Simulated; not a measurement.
An input and the part of its output that reports the observables at the nuclei.

The cell is a refined structure from the COD, relaxed with PBE at fixed cell and then changed (z compressed by 3 %, ions relaxed).

```yaml
crystal:
  lattice:
    - [5.0894994403, 2.9384238719, 3.7745901]
    - [-5.0894994403, 2.9384238719, 3.7745901]
    - [0.0, -5.8768477438, 3.7745901]
  atoms:
    - { symbol: Te, position: [0.2927776424, 0.2927776424, 0.2927776424] }
    - { symbol: Te, position: [0.7072223576, 0.7072223576, 0.7072223576] }
    - { symbol: Te, position: [0.8759602919, 0.6182258238, 0.2474937457] }
    - { symbol: Te, position: [0.2474937457, 0.8759602919, 0.6182258238] }
    - { symbol: Te, position: [0.6182258238, 0.2474937457, 0.8759602919] }
    - { symbol: Te, position: [0.1240397081, 0.3817741762, 0.7525062543] }
    - { symbol: Te, position: [0.7525062543, 0.1240397081, 0.3817741762] }
    - { symbol: Te, position: [0.3817741762, 0.7525062543, 0.1240397081] }
    - { symbol: Mo, position: [0.9561825256, 0.2590811094, 0.0804626357] }
    - { symbol: Mo, position: [0.0804626357, 0.9561825256, 0.2590811094] }
    - { symbol: Mo, position: [0.2590811094, 0.0804626357, 0.9561825256] }
    - { symbol: Mo, position: [0.0438174744, 0.7409188906, 0.9195373643] }
    - { symbol: Mo, position: [0.9195373643, 0.0438174744, 0.7409188906] }
    - { symbol: Mo, position: [0.7409188906, 0.9195373643, 0.0438174744] }
kpoints:
  mp_grid: { grid: [5, 5, 5] }
scf:
  occupations: { method: fermi_dirac, width: 0.05 }
hamiltonian:
  xc: pbe
  pseudopotentials: { kind: paw }
output:
  forces: true
  stress: true
  populations: true
  efg: { quadrupole_moments_barn: { Mo: -0.022 }, contact_densities: true }
relax:
  f_tol: 0.02
  max_steps: 60
```

```sh
dft run input.yaml --threads 4 --pin off --max-ram 8192MiB --backend cpu --events-out ev --progress --plain --runs-dir out
```

The run relaxes the ions first, and the block belongs to the relaxed positions.

Of the output, the block on the nuclei alone is shown; the set-up, the SCF iterations, energies, forces and stress are cut. One atom of each set with nearly equal values is shown.

```
--- PAW observables at the nuclei: V_zz in 10²¹ V/m², potentials from the cell's mean, atoms counted from 1 ---
  atom   1  Te V_zz =    -7.169896   η = 0.0000   by run symmetry: allowed
            electrostatic potential = -8652.191607 V   contact ρ = 1468743.260222 e/Å³
  atom   3  Te V_zz =   +10.823898   η = 0.5709   by run symmetry: allowed
            electrostatic potential = -8652.018246 V   contact ρ = 1468733.602005 e/Å³
  atom   9  Mo V_zz =    +3.855998   η = 0.3760   by run symmetry: allowed   C_q = -2.0512 MHz
            electrostatic potential = -6354.931811 V   contact ρ = 595254.583072 e/Å³
```

The relaxation (5 steps) took 29 s of wall time (1.8 min of CPU time) and 1.7 GiB at its peak, on 4 threads of Intel Xeon 6975P-C (Granite Rapids) (x86_64; 16 cores open to the job, memory cap 8.0 GiB, no GPU), a shared host with a load of 0.1 a core.

With no gap above 0.1 eV, as in a metal, the gradients converge slowly in k; expect changes of a tenth or more on a denser mesh. Without spin–orbit coupling the gradients at and beside Te can be off by some per cent, at some sites by more.
